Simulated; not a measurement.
**Structure types of MgF2 compared at 72 GPa**

Structure types of MgF2 are relaxed in primitive cells with their symmetry kept at 72 GPa, on PAW files; LAPW relaxes the small cells further and takes the PAW cell for the others (marked *). The enthalpy is E + pV at zero temperature, without zero-point motion. Only the types listed were tried, and differences under about 5 meV/atom are mesh noise. The real phase may be another.

Level of theory: DFT with PBE, scalar-relativistic, in the program; Fermi–Dirac smearing of 0.1 eV, no spin polarisation. LAPW: all electrons, basis error target 0.5 meV/atom; PAW: frozen-core files, cutoff 420 eV.

k meshes: rutile 8×8×11, fluorite 12×12×12.

Question: Order the types by LAPW enthalpy, lowest first.
A. rutile
B. fluorite

Answer: B (0 meV/atom), A (130 meV/atom).

| start type | ends as | a, b, c (Å) | V (Å³/atom) | H − H(lowest), LAPW (meV/atom) | same, PAW |
| --- | --- | --- | --- | --- | --- |
| rutile* | rutile, P4_2/mnm | 4.138, 4.138, 2.784 | 7.95 | 130.4 | 131.4 |
| fluorite | fluorite, Fm-3m | 4.470, 4.470, 4.470 | 7.44 | 0.0 | 0.0 |

Time and hardware: 4 timed runs behind this (inputs of 3 to 6 atoms) took 3.9 to 23 s of wall time each, on 2 threads of Intel Xeon 6975P-C (Granite Rapids). Launch command: `dft run input.yaml --threads 2 --pin off --max-ram 5120MiB --backend cpu --events-out ev --progress --plain --runs-dir out`. The hosts were shared, and the program was a development build.
